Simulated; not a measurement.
# Converging the field response of a KCl (001) film

Aim: a convergence study of the equivalent conductor thickness of a KCl (001) film, with the cost of each setting.

Method: plane-wave DFT, PBE, built-in PAW, in the first sound run; inputs show where later runs differ.

## (1) Starting point

The cell holds 10 atoms: 5 K and 5 Cl. Cell: a = 4.448 Å, b = 4.448 Å, c = 30.580 Å, α = 90.0°, β = 90.0°, γ = 90.0°. It derives from KCl (rocksalt KCl). Vacuum lies along c.

## (2) Single point, setting first choice

The first choice: the default cutoff of 420 eV, a 6×6×1 mesh, 18 Å of vacuum, 0.1 V/Å and a tight threshold. Each later run changes one input against this one; other functionals and files bring their own cutoffs.

input.yaml

```yaml
crystal:
  lattice:
    - [4.44770165, 0.0, 0.0]
    - [0.0, 4.44770165, 0.0]
    - [0.0, 0.0, 30.58]
  atoms:
    - { symbol: K, position: [0.5, 0.5, 0.2943100065] }
    - { symbol: Cl, position: [0.0, 0.0, 0.2943100065] }
    - { symbol: K, position: [0.0, 0.0, 0.3971550033] }
    - { symbol: Cl, position: [0.5, 0.5, 0.3971550033] }
    - { symbol: K, position: [0.5, 0.5, 0.5] }
    - { symbol: Cl, position: [0.0, 0.0, 0.5] }
    - { symbol: K, position: [0.0, 0.0, 0.6028449967] }
    - { symbol: Cl, position: [0.5, 0.5, 0.6028449967] }
    - { symbol: K, position: [0.5, 0.5, 0.7056899935] }
    - { symbol: Cl, position: [0.0, 0.0, 0.7056899935] }
kpoints:
  mp_grid: { grid: [6, 6, 1] }
hamiltonian:
  xc: pbe
scf:
  occupations: { method: fixed }
  convergence: { dr2_threshold: 1.0e-10 }
efield:
  axis: 3
  dipole_correction: true
  ramp_position: 0.97
  ramp_width: 0.06
  amplitude: 0.1
output:
  write_potential: true
  write_density: true
  volumetric_format: npy
```

Run with:

```sh
$ dft run input.yaml --threads 4 --pin off --max-ram 6144MiB --backend cpu --events-out ev --progress --plain --runs-dir out
```

Numbers of over 12 decimals in the logs are rounded to 6 here.

Log:

```text
Engine: dft, x86_64-unknown-linux-gnu
Pseudopotentials: kind: paw
Pseudopotential: K, paw, valence charge 9, recommended cutoff 420 eV (normal), K.paw
Pseudopotential: Cl, paw, valence charge 7, recommended cutoff 420 eV (normal), Cl.paw
Functional definition: PBE
  parameter kappa = 0.804
  parameter beta = 0.066725
  exchange = pbe_x(kappa = kappa, mu = beta*pi^2/3)
  correlation = pbe_c(beta = beta)
Crystal: 10 atoms, lattice volume = 604.935 Å³
Basis set: ecut = 420 eV, 11911 PW (Γ)
Bands: 50, of which v1, the nominal top of the filled ones, is band 40 counted from 1 (39 counted from 0)
Symmetry: 8 space group operations
k-points: 10 of 36
Non-local potential: K, projectors of the file, l = 0: 3, l = 1: 2, l = 2: 2
Non-local potential: Cl, projectors of the file, l = 0: 2, l = 1: 2, l = 2: 2
PAW form: soft (Blöchl's): semilocal exchange-correlation on the pseudo side does not see the compensation charge
PAW one-centre angular grid: K, 110 points (default); XC on 64 Gauss nodes
PAW one-centre angular grid: Cl, 110 points (default); XC on 64 Gauss nodes
Initial density: superposition of atomic densities (neutral atoms: chi_scale 0, normalization atom, screened)
Initial wavefunctions: pseudopotential atomic-orbital guess
Functional: x = pbe(κ = 0.804, μ = 0.219515), c = pbe(β = 0.066725)
SCF iter   1: F=—  HF=-13107.859771 eV  |F-HF|=—  |Δ(HF+E_count)|=         —  Δρ=1.97e-2  dr2=6.19e0  ethr=3.10e-3  p=0.172 e·Å  D=5.15e-2 V/Å  ΔV_dip=-1.57 eV  dr2_dipole=3.88e-3  V_vac-E_F(+/−)=10.46/9.23 eV  ⟨swp⟩=5.4  Hψ=1681  notcnv=0  defer=67
efield: sawtooth ramp at fractional position 0.9700 (set: `efield.ramp_position`, or a place that a band, a saddle search or an elastic batch's reference lends), width 0.0600; the density the first Hamiltonian is built on has a dipole p = 0.172 e·Å; the dipole correction subtracts the counter field D = 5.15e-2 V/Å, which shifts the + side's vacuum level by -1.57 eV against the − side's; the planar-averaged density in the ramp window peaks in size at 1.5e-7 e/Å³
preconditioner: auto → Resta (q_TF=auto, 1.947 Å⁻¹)  ε∞=1.8  [insulator: Δε(μ)=5.995 eV  Ē_g=14.292 eV  n_scr=70 (ndim 8)  ℏωp=12.6 eV  f_vac=0.449  ε∞_Penn≈1.8  vacuum switching on, ρ_ref=1.5e-2 e/Å³]
SCF iter   2: F=—  HF=-13105.829577 eV  |F-HF|=—  |Δ(HF+E_count)|=    2.03e0  Δρ=7.29e-3  dr2=5.04e-1  ethr=3.10e-3  p=0.119 e·Å  D=3.56e-2 V/Å  ΔV_dip=-1.09 eV  dr2_dipole=1.04e-4  V_vac-E_F(+/−)=8.04/6.33 eV  ⟨swp⟩=2.7  Hψ=1068  notcnv=0  defer=64  κ⁻¹=1.0e0(r=1)
SCF iter   3: F=—  HF=-13105.803257 eV  |F-HF|=—  |Δ(HF+E_count)|=   2.63e-2  Δρ=4.00e-3  dr2=1.06e-1  ethr=6.30e-4  p=0.108 e·Å  D=3.24e-2 V/Å  ΔV_dip=-0.99 eV  dr2_dipole=3.12e-5  V_vac-E_F(+/−)=7.26/5.45 eV  ⟨swp⟩=3.8  Hψ=647  notcnv=0  defer=79  κ⁻¹=2.0e-2(r=2)
SCF iter   4: F=—  HF=-13105.823501 eV  |F-HF|=—  |Δ(HF+E_count)|=   2.02e-2  Δρ=5.16e-4  dr2=1.16e-3  ethr=1.33e-4  p=0.098 e·Å  D=2.93e-2 V/Å  ΔV_dip=-0.90 eV  dr2_dipole=3.37e-6  V_vac-E_F(+/−)=6.77/4.86 eV  ⟨swp⟩=3.9  Hψ=811  notcnv=0  defer=79  κ⁻¹=2.6e-4(r=3)
SCF iter   5: F=—  HF=-13105.824924 eV  |F-HF|=—  |Δ(HF+E_count)|=   1.42e-3  Δρ=1.88e-4  dr2=1.45e-4  ethr=1.45e-6  p=0.100 e·Å  D=2.99e-2 V/Å  ΔV_dip=-0.91 eV  dr2_dipole=2.42e-10  V_vac-E_F(+/−)=6.77/4.88 eV  ⟨swp⟩=3.5  Hψ=903  notcnv=0  defer=80  κ⁻¹=6.8e-5(r=4)
SCF iter   6: F=—  HF=-13105.825108 eV  |F-HF|=—  |Δ(HF+E_count)|=   1.84e-4  Δρ=4.00e-5  dr2=7.32e-6  ethr=1.81e-7  p=0.100 e·Å  D=3.00e-2 V/Å  ΔV_dip=-0.92 eV  dr2_dipole=1.79e-8  V_vac-E_F(+/−)=6.78/4.89 eV  ⟨swp⟩=3.0  Hψ=649  notcnv=0  defer=80  κ⁻¹=2.3e-6(r=5)
SCF iter   7: F=—  HF=-13105.825199 eV  |F-HF|=—  |Δ(HF+E_count)|=   9.12e-5  Δρ=1.17e-5  dr2=5.63e-7  ethr=9.15e-9  p=0.100 e·Å  D=3.00e-2 V/Å  ΔV_dip=-0.92 eV  dr2_dipole=3.06e-11  V_vac-E_F(+/−)=6.78/4.90 eV  ⟨swp⟩=2.0  Hψ=645  notcnv=0  defer=79  κ⁻¹=2.5e-7(r=6)
SCF iter   8: F=—  HF=-13105.825200 eV  |F-HF|=—  |Δ(HF+E_count)|=   5.26e-7  Δρ=3.70e-6  dr2=5.47e-8  ethr=7.04e-10  p=0.100 e·Å  D=3.00e-2 V/Å  ΔV_dip=-0.92 eV  dr2_dipole=4.13e-12  V_vac-E_F(+/−)=6.78/4.90 eV  ⟨swp⟩=2.0  Hψ=634  notcnv=0  defer=79  κ⁻¹=2.6e-8(r=7)
SCF iter   9: F=—  HF=-13105.825200 eV  |F-HF|=—  |Δ(HF+E_count)|=   4.85e-8  Δρ=1.05e-6  dr2=4.22e-9  ethr=6.83e-11  p=0.100 e·Å  D=3.00e-2 V/Å  ΔV_dip=-0.92 eV  dr2_dipole=3.16e-12  V_vac-E_F(+/−)=6.78/4.90 eV  ⟨swp⟩=2.0  Hψ=654  notcnv=0  defer=80  κ⁻¹=1.5e-9(r=8)
SCF iter  10: F=—  HF=-13105.825200 eV  |F-HF|=—  |Δ(HF+E_count)|=   4.51e-9  Δρ=2.28e-7  dr2=1.74e-10  ethr=5.28e-12  p=0.100 e·Å  D=3.00e-2 V/Å  ΔV_dip=-0.92 eV  dr2_dipole=2.95e-14  V_vac-E_F(+/−)=6.78/4.90 eV  ⟨swp⟩=2.1  Hψ=804  notcnv=0  defer=79  κ⁻¹=1.1e-9(r=8)
SCF iter  11: F=-13105.825200 eV  HF=-13105.825200 eV  |F-HF|=3.27e-11  |Δ(HF+E_count)|=  2.06e-10  Δρ=4.00e-8  dr2=3.59e-12  ethr=1.00e-12  p=0.100 e·Å  D=3.00e-2 V/Å  ΔV_dip=-0.92 eV  dr2_dipole=3.80e-15  V_vac-E_F(+/−)=6.78/4.90 eV  ⟨swp⟩=19.6  Hψ=2487  notcnv=0
SCF 1 converged in 11 iterations: F = -13105.825200 eV  dr2 = 3.59e-12
  greatest PAW one-centre occupation: 0.987 electrons in one spin orbital (limit 2), on the K atom at site 6 (counted from 0), in its partial waves of l = 0
WARN: The output density's exchange-correlation potential varies sharply where the density is thin. Do not read a vacuum level from v_tot or v_xc, or from such a field of the output density. On a cell that repeats whose density bears no net charge and no dipole along the vacuum's axis use v_es (v_loc + v_h of the components); under efield.dipole_correction with no amplitude use v_es + v_field, which holds any externa [...]
SCF converged after 11 iterations
Stability not checked: this state was not tested for a lower state beside it, because the mixer in use, unlike msr1, does not test its closes by its own steps (another_mixer; see scf.mixing.algorithm and scf.lower_state_search)
Free energy (F): -13105.825200 eV
Harris-Foulkes:  -13105.825200 eV  (|F-HF|=3.27e-11)
Internal energy: -13105.825200 eV  (E = F + TS)
E sigma→0 (E₀):  -13105.825200 eV
Fermi energy:    -2.260808 eV
Dipole field:    D = 0.029959 V/Å  (p = 0.100155 e·Å, saw-weighted, corrected)
Work function:   not extracted (applied field tilts the vacuum); planar V_es + V_field profile in the machine report
Levels:          The Fermi level and band energies are counted from a zero that moves with the ramp; work functions are not
--- Per-component energies (eV) ---
  E_band       = -930.406998
  E_kinetic    = 2080.140683
  E_local      = -40585.005442  (includes V_loc(G=0)·N_el)
  E_nonlocal   = 205.191680
  E_hartree    = 19468.973206
  E_xc         = -1215.715576
  E_vxc        = -1439.902236  (∫ρ·V_xc dr)
  E_paw        = -7205.828736  (= ΣΔE_a)
  E_vpaw       = -128.771527  (= ΣTr[D̂ρ^β])
  E_aug_tail   = 0.000429  (compensation charges beyond the density's cutoff)
  E_efield     = -0.008515  (sawtooth field / dipole correction)
  E_vefield    = -0.007015  (∫n·V_field dr)
  E_ewald      = 14146.427071
  E_smearing   = -0.000000  (= −TS)
  E_closure    = 0.000000  (closes the sum)
  Σ components = -13105.825200   (vs F -13105.825200, Δ=0.00e0)
--- Band table (eV; the first three rows and the last of 10) ---
  k-point 0: bands = [... 36 lower, -2.5074, -2.4279, -2.2608, -2.2608, 2.1747, 2.8144, 3.1066, 3.4606, ... 6 higher]
  k-point 1: bands = [... 36 lower, -2.5613, -2.4592, -2.3991, -2.3166, 2.4494, 3.1649, 3.3980, 3.7223, ... 6 higher]
  k-point 2: bands = [... 36 lower, -2.6656, -2.6572, -2.4274, -2.4242, 3.1203, 3.9443, 4.1522, 4.3854, ... 6 higher]
  k-point 9: bands = [... 36 lower, -2.7507, -2.5721, -2.5721, -2.3687, 4.0947, 4.0947, 4.6000, 4.6000, ... 6 higher]
```

The job ended after 16 s (4 threads of Intel Xeon Platinum 8375C at 2.90GHz (Ice Lake), shared host; peak memory 1.1 GiB; 44 s of CPU time).

Reading the cycles: dr2 is the Hartree energy of the density residual (eV), the measure of convergence; HF is the Harris–Foulkes estimate of the energy, which meets the free energy F at convergence.

This step gave:

```
gap on the k-mesh                       : 4.436 eV
dipole along the normal                 : 0.1002 e·Å
equivalent conductor thickness p/(ε₀AE) : 9.161 Å
```

Running mean over 3.145 Å of the planar mean, with the applied field; the ramp of the sawtooth is left out. Table of electron's electrostatic potential energy less the highest filled level by z:

```csv
z (Å),electron's electrostatic potential energy less the highest filled level (eV)
3.5,5.15
4.0,5.20
4.5,5.25
5.0,5.30
5.5,5.34
6.0,5.36
6.5,5.25
7.0,4.52
7.5,2.90
8.0,1.47
8.5,1.01
9.0,0.959
9.5,0.986
10.0,1.02
10.5,1.06
11.0,1.08
11.5,1.11
12.0,1.13
12.5,1.15
13.0,1.17
13.5,1.19
14.0,1.21
14.5,1.23
15.0,1.25
15.5,1.27
16.0,1.29
16.5,1.31
17.0,1.34
17.5,1.36
18.0,1.38
18.5,1.41
19.0,1.43
19.5,1.45
20.0,1.46
20.5,1.47
21.0,1.48
21.5,1.49
22.0,1.56
22.5,1.95
23.0,3.31
23.5,5.07
24.0,6.03
24.5,6.28
25.0,6.37
25.5,6.43
26.0,6.49
26.5,6.54
27.0,6.59
```

The dipole corresponds to a conductor 9.161 Å thick.

## (3) Run, box 30.6 Å

Edit input.yaml of step 2 so:

```diff
@@ -29,2 +29,4 @@
   amplitude: 0.1
+basis:
+  ecutwfc: "250 eV"
 output:
```

Log:

```text
Warning: basis.ecutwfc = 250 eV is below the records' recommended 420 eV, and the density's cutoff is lower with it unless basis.ecutrho_ratio is high enough to keep the records' density cutoff: compare with a run at a higher cutoff
[...]
Crystal: 10 atoms, lattice volume = 604.935 Å³
Basis set: ecut = 250 eV, 5427 PW (Γ)
[...]
k-point 0: bands = [... 36 lower, -2.5008, -2.4211, -2.2533, -2.2533, 2.1749, 2.8208, 3.0758, 3.4182, ... 6 higher]
  k-point 1: bands = [... 36 lower, -2.5546, -2.4524, -2.3917, -2.3090, 2.4470, 3.1707, 3.3575, 3.6860, ... 6 higher]
  k-point 2: bands = [... 36 lower, -2.6599, -2.6504, -2.4205, -2.4176, 3.1155, 3.9482, 4.0922, 4.3660, ... 6 higher]
  k-point 9: bands = [... 36 lower, -2.7438, -2.5659, -2.5659, -2.3620, 4.1180, 4.1180, 4.6252, 4.6252, ... 6 higher]
[key lines of the parts left out:]
SCF converged after 11 iterations
Free energy (F): -13104.885702 eV
Fermi energy:    -2.253261 eV
Dipole field:    D = 0.029939 V/Å  (p = 0.100089 e·Å, saw-weighted, corrected)
```

Elapsed: 6.2 s, on 4 threads; peak memory 0.67 GiB.

The dipole corresponds to a conductor 9.155 Å thick, -0.07 % from the first choice, at 0.45 times its CPU time.

## (4) Single point, box 30.6 Å

Edit input.yaml of step 3 so:

```diff
@@ -30,3 +30,3 @@
 basis:
-  ecutwfc: "250 eV"
+  ecutwfc: "330 eV"
 output:
```

Log:

```text
[...]
Crystal: 10 atoms, lattice volume = 604.935 Å³
Basis set: ecut = 330 eV, 8291 PW (Γ)
Bands: 50, of which v1, the nominal top of the filled ones, is band 40 counted from 1 (39 counted from 0)
Symmetry: 8 space group operations
k-points: 10 of 36
[...]
k-point 0: bands = [... 36 lower, -2.5076, -2.4274, -2.2603, -2.2603, 2.1758, 2.8149, 3.1033, 3.4523, ... 6 higher]
  k-point 1: bands = [... 36 lower, -2.5615, -2.4587, -2.3986, -2.3160, 2.4505, 3.1656, 3.3931, 3.7144, ... 6 higher]
  k-point 2: bands = [... 36 lower, -2.6657, -2.6570, -2.4267, -2.4236, 3.1215, 3.9454, 4.1437, 4.3798, ... 6 higher]
  k-point 9: bands = [... 36 lower, -2.7508, -2.5716, -2.5716, -2.3678, 4.0958, 4.0958, 4.6012, 4.6012, ... 6 higher]
[key lines of the parts left out:]
SCF converged after 11 iterations
Free energy (F): -13105.803402 eV
Fermi energy:    -2.260317 eV
Dipole field:    D = 0.029958 V/Å  (p = 0.100152 e·Å, saw-weighted, corrected)
```

It took 8.9 s on 4 threads; peak memory 0.84 GiB; 30 s of CPU time.

The dipole corresponds to a conductor 9.161 Å thick, -0.00 % from the first choice, at 0.69 times its CPU time.

## (5) Run, box 30.6 Å (run 2)

Edit input.yaml of step 4 so:

```diff
@@ -30,3 +30,3 @@
 basis:
-  ecutwfc: "330 eV"
+  ecutwfc: "600 eV"
 output:
```

Log:

```text
[...]
Crystal: 10 atoms, lattice volume = 604.935 Å³
Basis set: ecut = 600 eV, 20147 PW (Γ)
Bands: 50, of which v1, the nominal top of the filled ones, is band 40 counted from 1 (39 counted from 0)
Symmetry: 8 space group operations
k-points: 10 of 36
[...]
k-point 0: bands = [... 36 lower, -2.5077, -2.4279, -2.2607, -2.2607, 2.1753, 2.8144, 3.1087, 3.4647, ... 6 higher]
  k-point 1: bands = [... 36 lower, -2.5616, -2.4592, -2.3991, -2.3165, 2.4502, 3.1650, 3.4008, 3.7263, ... 6 higher]
  k-point 2: bands = [... 36 lower, -2.6659, -2.6574, -2.4274, -2.4241, 3.1212, 3.9447, 4.1564, 4.3881, ... 6 higher]
  k-point 9: bands = [... 36 lower, -2.7511, -2.5721, -2.5721, -2.3686, 4.0945, 4.0945, 4.5998, 4.5998, ... 6 higher]
[key lines of the parts left out:]
SCF converged after 11 iterations
Free energy (F): -13105.825808 eV
Fermi energy:    -2.260735 eV
Dipole field:    D = 0.029960 V/Å  (p = 0.100157 e·Å, saw-weighted, corrected)
```

Wall time 22 s (4 threads); peak memory 1.6 GiB.

The dipole corresponds to a conductor 9.162 Å thick, +0.00 % from the first choice, at 1.7 times its CPU time.

## (6) Single point, box 30.6 Å (run 2)

Edit input.yaml of step 5 so:

```diff
@@ -17,3 +17,3 @@
 kpoints:
-  mp_grid: { grid: [6, 6, 1] }
+  mp_grid: { grid: [1, 1, 1] }
 hamiltonian:
@@ -29,4 +29,2 @@
   amplitude: 0.1
-basis:
-  ecutwfc: "600 eV"
 output:
```

Log:

```text
[...]
Crystal: 10 atoms, lattice volume = 604.935 Å³
Basis set: ecut = 420 eV, 11911 PW (Γ)
Bands: 50, of which v1, the nominal top of the filled ones, is band 40 counted from 1 (39 counted from 0)
Symmetry: 8 space group operations
k-points: 1
[...]
Internal energy: -13100.023337 eV  (E = F + TS)
E sigma→0 (E₀):  -13100.023337 eV
Fermi energy:    -1.898906 eV
Dipole field:    D = 0.032314 V/Å  (p = 0.108028 e·Å, saw-weighted, corrected)
Work function:   not extracted (applied field tilts the vacuum); planar V_es + V_field profile in the machine report
[...]
--- Band table (eV) ---
  k-point 0: bands = [... 36 lower, -2.1815, -2.1477, -1.8989, -1.8989, 2.1982, 2.8105, 3.1366, 3.5149, ... 6 higher]
[key lines of the parts left out:]
SCF converged after 11 iterations
Free energy (F): -13100.023337 eV
```

Run time: 1.6 s. Hardware: 4 threads; peak memory 0.52 GiB; 4.5 s of CPU time.

The dipole corresponds to a conductor 9.882 Å thick, +7.86 % from the first choice, at 0.10 times its CPU time.

## (7) Run, box 30.6 Å (run 3)

Edit input.yaml of step 6 so:

```diff
@@ -17,3 +17,3 @@
 kpoints:
-  mp_grid: { grid: [1, 1, 1] }
+  mp_grid: { grid: [2, 2, 1] }
 hamiltonian:
```

Log:

```text
[...]
Crystal: 10 atoms, lattice volume = 604.935 Å³
Basis set: ecut = 420 eV, 11911 PW (Γ)
Bands: 50, of which v1, the nominal top of the filled ones, is band 40 counted from 1 (39 counted from 0)
Symmetry: 8 space group operations
k-points: 3 of 4
[...]
--- Band table (eV) ---
  k-point 0: bands = [... 36 lower, -2.4831, -2.4030, -2.2320, -2.2320, 2.1799, 2.8222, 3.1124, 3.4653, ... 6 higher]
  k-point 1: bands = [... 36 lower, -2.6929, -2.6774, -2.4482, -2.4156, 3.9416, 4.2239, 4.7764, 4.9547, ... 6 higher]
  k-point 2: bands = [... 36 lower, -2.7300, -2.5449, -2.5449, -2.3426, 4.1012, 4.1012, 4.6060, 4.6060, ... 6 higher]
[key lines of the parts left out:]
SCF converged after 11 iterations
Free energy (F): -13105.686944 eV
Fermi energy:    -2.232034 eV
Dipole field:    D = 0.030037 V/Å  (p = 0.100416 e·Å, saw-weighted, corrected)
```

Elapsed: 2 s, on 4 threads; peak memory 0.81 GiB; 6.8 s of CPU time.

The dipole corresponds to a conductor 9.185 Å thick, +0.26 % from the first choice, at 0.16 times its CPU time.

## (8) Run, box 30.6 Å (run 4)

Edit input.yaml of step 7 so:

```diff
@@ -17,3 +17,3 @@
 kpoints:
-  mp_grid: { grid: [2, 2, 1] }
+  mp_grid: { grid: [3, 3, 1] }
 hamiltonian:
```

Log:

```text
[...]
Crystal: 10 atoms, lattice volume = 604.935 Å³
Basis set: ecut = 420 eV, 11911 PW (Γ)
Bands: 50, of which v1, the nominal top of the filled ones, is band 40 counted from 1 (39 counted from 0)
Symmetry: 8 space group operations
k-points: 3 of 9
[...]
--- Band table (eV) ---
  k-point 0: bands = [... 36 lower, -2.5058, -2.4262, -2.2588, -2.2588, 2.1752, 2.8150, 3.1071, 3.4609, ... 6 higher]
  k-point 1: bands = [... 36 lower, -2.6640, -2.6556, -2.4257, -2.4223, 3.1206, 3.9446, 4.1526, 4.3860, ... 6 higher]
  k-point 2: bands = [... 36 lower, -2.7573, -2.6455, -2.5109, -2.3915, 3.8512, 4.4179, 4.6568, 4.7851, ... 6 higher]
[key lines of the parts left out:]
SCF converged after 11 iterations
Free energy (F): -13105.819445 eV
Fermi energy:    -2.258824 eV
Dipole field:    D = 0.029962 V/Å  (p = 0.100166 e·Å, saw-weighted, corrected)
```

The job ended after 3 s (4 threads; peak memory 0.79 GiB).

The dipole corresponds to a conductor 9.162 Å thick, +0.01 % from the first choice, at 0.24 times its CPU time.

## (9) Run, box 30.6 Å (run 5)

Edit input.yaml of step 8 so:

```diff
@@ -17,3 +17,3 @@
 kpoints:
-  mp_grid: { grid: [3, 3, 1] }
+  mp_grid: { grid: [12, 12, 1] }
 hamiltonian:
```

Log:

```text
[...]
Crystal: 10 atoms, lattice volume = 604.935 Å³
Basis set: ecut = 420 eV, 11911 PW (Γ)
Bands: 50, of which v1, the nominal top of the filled ones, is band 40 counted from 1 (39 counted from 0)
Symmetry: 8 space group operations
k-points: 28 of 144
[...]
k-point 0: bands = [... 36 lower, -2.5074, -2.4279, -2.2608, -2.2608, 2.1747, 2.8144, 3.1066, 3.4605, ... 6 higher]
  k-point 1: bands = [... 36 lower, -2.5220, -2.4197, -2.3115, -2.2759, 2.2480, 2.9082, 3.1824, 3.5286, ... 6 higher]
  k-point 2: bands = [... 36 lower, -2.5613, -2.4592, -2.3991, -2.3166, 2.4494, 3.1649, 3.3980, 3.7223, ... 6 higher]
  k-point 27: bands = [... 36 lower, -2.7507, -2.5721, -2.5721, -2.3687, 4.0947, 4.0947, 4.6000, 4.6000, ... 6 higher]
[key lines of the parts left out:]
SCF converged after 11 iterations
Free energy (F): -13105.825203 eV
Fermi energy:    -2.260810 eV
Dipole field:    D = 0.029959 V/Å  (p = 0.100155 e·Å, saw-weighted, corrected)
```

The job ended after 21 s (4 threads; peak memory 1.6 GiB; 81 s of CPU time).

The dipole corresponds to a conductor 9.161 Å thick, +0.00 % from the first choice, at 1.8 times its CPU time.

[end of part 1 of 3]

[Logs are printed without paths, hosts, clocks, repeated set-up lines and the standing remarks that a program may print on its own settings, such as how far it seeks lower states.]

[Hosts, paths, dates, database ids (printed as entryN), source tags and the programs' standing remarks are cut or masked in the printed files.]

[Maps of the electrostatic potential energy from the program leave out the sawtooth potential of an applied field or a dipole correction, so their vacuum need not be flat; planar profiles and work functions include it.]
